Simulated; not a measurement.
Theory: DFT PBE, scalar-relativistic, plane waves, PAW. Settings: cutoff 420 eV, Γ-centred meshes spaced at most about 0.3 Å⁻¹, and about 0.25 Å⁻¹ or finer for metals (2π included), Gaussian smearing. No spin polarisation in the final relaxations.

All energies are static (0 K, no zero-point motion).

Two relaxed structures of Y3NbO:

A. Space group P-6m2 (No. 187), hexagonal, a = 3.636 Å, c = 11.644 Å. Y on a site of symmetry 3m has 3 Nb at 3.12 Å, 6 Y at 3.64 Å, 3 O at 4.09 Å and 3 Y at 4.09 Å; Y on a site of symmetry -6m2 has 3 O at 2.10 Å, 6 Y at 3.64 Å and 6 Y at 4.09 Å; Nb is surrounded by 6 Y at 3.12 Å and 6 Nb at 3.64 Å; O is surrounded by 3 Y at 2.10 Å.

B. Space group P4/mmm (No. 123), tetragonal, a = 3.298 Å, c = 10.252 Å. Y on a site of symmetry 4mm has 1 O at 2.96 Å, 4 Nb at 3.18 Å, 4 Y at 3.30 Å and 4 Y at 3.77 Å; Y on a site of symmetry 4/mmm has 4 O at 2.33 Å, 4 Y at 3.30 Å and 8 Y at 3.77 Å; Nb has 8 Y at 3.18 Å and 4 Nb at 3.30 Å; O has 4 Y at 2.33 Å and 2 Y at 2.96 Å.

Question: Which form is favoured at zero pressure, and by what margin per atom?

Answer: B is lower, by 254 meV/atom. A has space group P-6m2 (No. 187), 26.7 Å³/atom and no gap on its mesh; B has space group P4/mmm (No. 123), 22.3 Å³/atom and no gap. Counting Nb or Y atoms around O (for each partner element, those within 1.25 times its shortest distance or 1.15 times the sum of covalent radii, where it is the nearest in units of that sum or under 1.3), A has O 3 and B has O 4. The denser one is the lower, and pressure would at first widen the difference. Both come from invented guesses. A third cell relaxed alike, in Pm-3m, lies 39 meV/atom below the lower of the two.

A magnetic state wasn't ruled out in cells without spin, among them P-6m2, P4/mmm. Cells relaxed within their symmetry can be saddle points.

Run times: 3 of the runs behind this (PBE cell relaxation; inputs of 5 atoms) took 31 to 89 s of wall time each, on one thread of Arm Neoverse V2. Launch command: `dft run input.yaml --threads 1 --pin off --max-ram 2560MiB --backend cpu --events-out ev --progress --plain --runs-dir out`. The hosts were shared, so the times are rough. The program was a development build.
